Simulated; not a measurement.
**NiTe2: how the settings move a single-point run**

Question: which choices in the input matter for NiTe2? The cell is built on a prototype (CdI2 type) and needn't be the phase found in nature.

Program: an electronic-structure code. Level of theory: reference: DFT, PBE, plane waves, PAW. These are calculated values, not measurements.

3 further runs of the same task are left out: 1 for a known fault of the program, 2 that didn't finish.

## 1. Starting point

The structure is trigonal, space group P-3m1 (No. 164). The conventional cell has a = 3.844 Å, b = 3.844 Å, c = 5.313 Å, α = 90.00°, β = 90.00°, γ = 120.00°. Ni (site symmetry -3m) is surrounded by 6 Te at 2.57 Å. Te (site symmetry 3m) has 3 Ni at 2.57 Å as nearest neighbours.

Coordinates:

```cif
data_structure
_symmetry_space_group_name_H-M 'P-3m1'
_symmetry_Int_Tables_number 164
_cell_length_a 3.8441
_cell_length_b 3.8441
_cell_length_c 5.3129
_cell_angle_alpha 90.000
_cell_angle_beta 90.000
_cell_angle_gamma 120.000
_cell_volume 67.99
loop_
_atom_site_label
_atom_site_type_symbol
_atom_site_symmetry_multiplicity
_atom_site_Wyckoff_symbol
_atom_site_fract_x
_atom_site_fract_y
_atom_site_fract_z
_atom_site_occupancy
Ni1 Ni 1 a 0.00000 0.00000 0.00000 1
Te1 Te 2 d 0.33333 0.66667 0.24526 1
```

## 2. Baseline

Contents of input.yaml:

```yaml
crystal:
  lattice:
    - [3.8441491712, 0.0, 0.0]
    - [-1.9220745856, 3.3291308382, 0.0]
    - [0.0, 0.0, 5.3128833848]
  atoms:
    - { symbol: Ni, position: [0.0, 0.0, 0.0] }
    - { symbol: Te, position: [0.3333333333, 0.6666666667, 0.2452616589] }
    - { symbol: Te, position: [0.6666666667, 0.3333333333, 0.7547383411] }
kpoints:
  mp_grid: { grid: [6, 6, 4] }
hamiltonian:
  xc: pbe
scf:
  occupations: { method: fermi_dirac, width: 0.02 }
  n_extra_bands: 4
output:
  forces: true
  stress: true
  eigenvalues: true
  write_density: true
  write_potential: true
  elf: true
  volumetric_format: npy
```

Started as:

```
$ dft run input.yaml --threads 4 --pin off --max-ram 3686MiB --backend cpu --events-out ev --progress --plain --runs-dir out
```

From the output:

```text
[...]
Basis set: ecut = 420 eV, 1313 PW (Γ), exchange–correlation on 54×54×72 points (8 copies of the dense FFT grid, shifted against one another)
[...]
k-points: 24 of 144
[...]
SCF iter   1: F=—  HF=-19800.282740 eV  |F-HF|=—  |Δ(HF+E_count)|=         —  Δρ=3.54e-3  dr2=5.76e-3  ethr=1.77e-3  ⟨swp⟩=6.5  Hψ=2990  notcnv=0
preconditioner: auto → LDOS  [insulator: Δε(μ)=0.175 eV  Ē_g=7.534 eV  σ=0.020 eV  W_gap=0.61  n_scr=22 (ndim 8)  ℏωp=21.1 eV  f_vac=0.014  D(μ)=3.83/eV (n_scr^D=34)  ε∞_Penn≈8.9  β→1.0]
SCF iter   2: F=—  HF=-19800.282695 eV  |F-HF|=—  |Δ(HF+E_count)|=   4.49e-5  Δρ=1.79e-3  dr2=1.76e-3  ethr=1.15e-5  ⟨swp⟩=2.0  Hψ=1340  notcnv=0  defer=2
[...]
SCF iter   6: F=—  HF=-19800.282605 eV  |F-HF|=—  |Δ(HF+E_count)|=   1.31e-5  Δρ=2.53e-5  dr2=2.92e-7  ethr=3.20e-8  ⟨swp⟩=2.0  Hψ=932  notcnv=0  defer=2
SCF iter   7: F=-19800.282606 eV  HF=-19800.282606 eV  |F-HF|=2.35e-9  |Δ(HF+E_count)|=   2.00e-7  Δρ=7.85e-6  dr2=4.40e-8  ethr=2.00e-10  ⟨swp⟩=10.3  Hψ=5406  notcnv=0
[...]
SCF converged after 7 iterations
Free energy (F): -19800.282606 eV
[...]
E sigma→0 (E₀):  -19800.280232 eV
[...]
Fermi energy:    12.426871 eV
[...]
  P = ⅓ Tr σ = 2.1349 GPa (21.349 kbar)
[...]
```

Run time: 1 s. Hardware: 4 threads of an Arm CPU, shared host; peak memory 0.39 GiB.

## 3. Variant: occupations.width 0.05

Changes to input.yaml since step 2:

```diff
@@ -14,3 +14,3 @@
 scf:
-  occupations: { method: fermi_dirac, width: 0.02 }
+  occupations: { method: fermi_dirac, width: 0.05 }
   n_extra_bands: 4
@@ -20,5 +20 @@
   eigenvalues: true
-  write_density: true
-  write_potential: true
-  elf: true
-  volumetric_format: npy
```

Started as:

```
$ dft run input.yaml --threads 4 --pin off --max-ram 3686MiB --backend cpu --events-out ev --progress --plain --runs-dir out
```

The log of the run (excerpt; [...] marks lines left out):

```text
Warning: RAYON_NUM_THREADS=4 ignored (pool sized by the plan → 4); use --threads N
scf.n_extra_bands = 4 over 25 filled bands (N_el = 50.0): the run solves 29 bands
[...]
Pseudopotentials: kind: paw
Pseudopotential: Ni, paw, valence charge 18, recommended cutoff 420 eV (normal), Ni.paw
Pseudopotential: Te, paw, valence charge 16, recommended cutoff 420 eV (normal), Te.paw
Functional definition: PBE
[...]
Crystal: 3 atoms, lattice volume = 67.993 Å³
Basis set: ecut = 420 eV, 1313 PW (Γ), exchange–correlation on 54×54×72 points (8 copies of the dense FFT grid, shifted against one another)
Bands: 29, of which v1, the nominal top of the filled ones, is band 25 counted from 1 (24 counted from 0)
Symmetry: 12 space group operations
Space group: P-3m1 (ITA 164), of the structure as read, at distance tolerance 4.1e-5 Å
k-points: 24 of 144
[...]
SCF iter   1: F=—  HF=-19800.290375 eV  |F-HF|=—  |Δ(HF+E_count)|=         —  Δρ=3.39e-3  dr2=5.34e-3  ethr=1.77e-3  ⟨swp⟩=6.2  Hψ=2906  notcnv=0
[...]
SCF iter   7: F=-19800.290303 eV  HF=-19800.290303 eV  |F-HF|=1.50e-8  |Δ(HF+E_count)|=   5.66e-8  Δρ=5.67e-6  dr2=2.03e-8  ethr=2.00e-10  ⟨swp⟩=3.3  Hψ=2891  notcnv=0
[...]
SCF converged after 7 iterations
Free energy (F): -19800.290303 eV
[...]
E sigma→0 (E₀):  -19800.283022 eV
Entropy (-TS):   -0.014561 eV (-4.854 meV/atom)
Fermi energy:    12.453690 eV
[...]
--- Forces (eV/Å), atoms counted from 1 ---
  atom   1  Ni    -0.00000000    -0.00000000     0.00000000
  atom   2  Te    -0.00000000     0.00000000     0.18588856
  atom   3  Te     0.00000000    -0.00000000    -0.18588856
[...]
--- Stress (GPa, compression-positive) ---
        2.497186      -0.000000      -0.000000
       -0.000000       2.497186      -0.000000
       -0.000000       0.000000       1.462831
  P = ⅓ Tr σ = 2.1524 GPa (21.524 kbar)
--- Band table (eV; the first three rows and the last of 24) ---
[...]
```

It took 0.89 s on 4 threads of an Arm CPU, shared host; peak memory 0.38 GiB.

Changing the smearing moves the energy by -0.9 meV/atom (σ→0 values).

## 4. Changed: xc r2scan

Changes to input.yaml since step 2:

```diff
@@ -12,3 +12,3 @@
 hamiltonian:
-  xc: pbe
+  xc: r2scan
 scf:
@@ -20,5 +20 @@
   eigenvalues: true
-  write_density: true
-  write_potential: true
-  elf: true
-  volumetric_format: npy
```

Started as:

```
$ dft run input.yaml --threads 4 --pin off --max-ram 3686MiB --backend cpu --events-out ev --progress --plain --runs-dir out
```

The log of the run (excerpt; [...] marks lines left out):

```text
Warning: RAYON_NUM_THREADS=4 ignored (pool sized by the plan → 4); use --threads N
scf.n_extra_bands = 4 over 25 filled bands (N_el = 50.0): the run solves 29 bands
[...]
[... 1 set-up line as earlier in the session ...]
Pseudopotential: Ni, paw, valence charge 18, recommended cutoff 500 eV (meta_gga), Ni.paw
Pseudopotential: Te, paw, valence charge 16, recommended cutoff 500 eV (meta_gga), Te.paw
Functional definition: r2SCAN
[...]
Crystal: 3 atoms, lattice volume = 67.993 Å³
Basis set: ecut = 500 eV, 1681 PW (Γ), exchange–correlation on 120×120×160 points (64 copies of the dense FFT grid, shifted against one another)
Bands: 29, of which v1, the nominal top of the filled ones, is band 25 counted from 1 (24 counted from 0)
[... 2 set-up lines as earlier in the session ...]
k-points: 24 of 144
[...]
SCF iter   1: F=—  HF=-19835.527475 eV  |F-HF|=—  |Δ(HF+E_count)|=         —  Δρ=1.37e-2  dr2=1.02e-1  dr2_τ=4.55e-2  ethr=1.77e-3  ⟨swp⟩=6.9  Hψ=3036  notcnv=0
[...]
SCF iter   9: F=-19835.609904 eV  HF=-19835.609904 eV  |F-HF|=2.37e-8  |Δ(HF+E_count)|=   2.30e-7  Δρ=9.19e-6  dr2=7.71e-8  dr2_τ=6.22e-10  ethr=2.00e-10  ⟨swp⟩=6.3  Hψ=3192  notcnv=0
[...]
SCF converged after 9 iterations
Free energy (F): -19835.609904 eV
[...]
E sigma→0 (E₀):  -19835.607716 eV
Entropy (-TS):   -0.004376 eV (-1.459 meV/atom)
Fermi energy:    12.361880 eV
[...]
--- Forces (eV/Å), atoms counted from 1 ---
  atom   1  Ni     0.00000000    -0.00000000     0.00000000
  atom   2  Te    -0.00000000    -0.00000000     0.02983587
  atom   3  Te     0.00000000     0.00000000    -0.02983587
[...]
--- Stress (GPa, compression-positive) ---
        1.110670      -0.000000      -0.000000
       -0.000000       1.110670       0.000000
       -0.000000       0.000000       0.826849
  P = ⅓ Tr σ = 1.0161 GPa (10.161 kbar)
--- Band table (eV; the first three rows and the last of 24) ---
[...]
```

Run time: 2.4 s. Hardware: 4 threads of an Arm CPU, shared host; peak memory 0.55 GiB.

Total energies don't compare across a change of functional; the pressure goes from 2.1 to 1.0 GPa and the largest force goes from 0.18 to 0.03 eV/Å. At this fixed cell a lower pressure means that this functional prefers a smaller volume than the reference.

## 5. Changing settings: xc pbesol

Changes to input.yaml since step 2:

```diff
@@ -12,3 +12,3 @@
 hamiltonian:
-  xc: pbe
+  xc: pbesol
 scf:
@@ -20,5 +20 @@
   eigenvalues: true
-  write_density: true
-  write_potential: true
-  elf: true
-  volumetric_format: npy
```

Started as:

```
$ dft run input.yaml --threads 4 --pin off --max-ram 3686MiB --backend cpu --events-out ev --progress --plain --runs-dir out
```

The log of the run (excerpt; [...] marks lines left out):

```text
Warning: RAYON_NUM_THREADS=4 ignored (pool sized by the plan → 4); use --threads N
scf.n_extra_bands = 4 over 25 filled bands (N_el = 50.0): the run solves 29 bands
[...]
[... 3 set-up lines as earlier in the session ...]
Functional definition: PBEsol
[...]
Crystal: 3 atoms, lattice volume = 67.993 Å³
Basis set: ecut = 420 eV, 1313 PW (Γ), exchange–correlation on 54×54×72 points (8 copies of the dense FFT grid, shifted against one another)
Bands: 29, of which v1, the nominal top of the filled ones, is band 25 counted from 1 (24 counted from 0)
[... 2 set-up lines as earlier in the session ...]
k-points: 24 of 144
[...]
SCF iter   1: F=—  HF=-19608.778183 eV  |F-HF|=—  |Δ(HF+E_count)|=         —  Δρ=1.53e-2  dr2=1.11e-1  ethr=1.77e-3  ⟨swp⟩=6.5  Hψ=2985  notcnv=0
[...]
SCF iter   9: F=-19608.767641 eV  HF=-19608.767641 eV  |F-HF|=1.38e-9  |Δ(HF+E_count)|=   3.33e-8  Δρ=1.88e-6  dr2=3.11e-9  ethr=2.00e-10  ⟨swp⟩=3.9  Hψ=2625  notcnv=0
[...]
SCF converged after 9 iterations
Free energy (F): -19608.767641 eV
[...]
E sigma→0 (E₀):  -19608.765227 eV
Entropy (-TS):   -0.004828 eV (-1.609 meV/atom)
Fermi energy:    12.258024 eV
[...]
--- Forces (eV/Å), atoms counted from 1 ---
  atom   1  Ni    -0.00000000    -0.00000000     0.00000000
  atom   2  Te     0.00000000     0.00000000    -0.02472220
  atom   3  Te     0.00000000     0.00000000     0.02472220
[...]
--- Stress (GPa, compression-positive) ---
       -1.886169      -0.000000       0.000000
       -0.000000      -1.886169       0.000000
        0.000000       0.000000      -2.595543
  P = ⅓ Tr σ = -2.1226 GPa (-21.226 kbar)
--- Band table (eV; the first three rows and the last of 24) ---
[...]
```

Wall time 1 s (4 threads of an Arm CPU, shared host); peak memory 0.39 GiB.

A change of functional puts the total energy on another scale; the pressure goes from 2.1 to -2.1 GPa and the largest force goes from 0.18 to 0.02 eV/Å. At this fixed cell a lower pressure means that this functional prefers a smaller volume than the reference.

## 6. Comparison

```tsv
run	ending	energy change	pressure (GPa)	gap (eV)	force (eV/Å)	cycles	time
reference	converged	0	2.1	0.00	0.18	7	1 s
1: occupations.width 0.05	converged	-0.9 meV/atom (σ→0)	2.2	0.00	0.19	7	0.89 s
2: xc r2scan	converged	not comparable	1.0	0.00	0.03	9	2.4 s
3: xc pbesol	converged	not comparable	-2.1	0.00	0.02	9	1 s
```

Times don't compare one to one where runs were asked for different outputs or read a saved state (see the inputs); cycles may leave out searches for a lower state.

Residual by cycle in the longest SCF loop of each run; runs are numbered as in the table. The quantity is the density residual dr2, in eV.

```tsv
cycle	reference	run 1	run 2	run 3
1	0.00576	0.00534	0.102	0.111
2	0.00176	9.7e-5	0.0632	0.0114
3	5.1e-4	1.7e-4	0.00691	0.0296
4	2.4e-4	3.9e-5	0.00703	0.00339
5	1.6e-5	5.3e-7	7.6e-4	3.9e-5
6	2.9e-7	4.4e-7	5.6e-6	4.3e-6
7	4.4e-8	2.0e-8	4.2e-6	3.0e-7
8	-	-	3.5e-7	4.0e-7
9	-	-	7.7e-8	3.1e-9
```

What this shows: «occupations.width 0.05» moves the energy by -0.9 meV/atom. The pressure spans -2.1 to 2.2 GPa over the reference and the converged variants. Of the variants the dearest is «xc r2scan» (2.4 s), the cheapest «occupations.width 0.05» (0.89 s), on a shared host. The reference leaves spin out although Ni can carry a moment, so its state need not be the lowest.
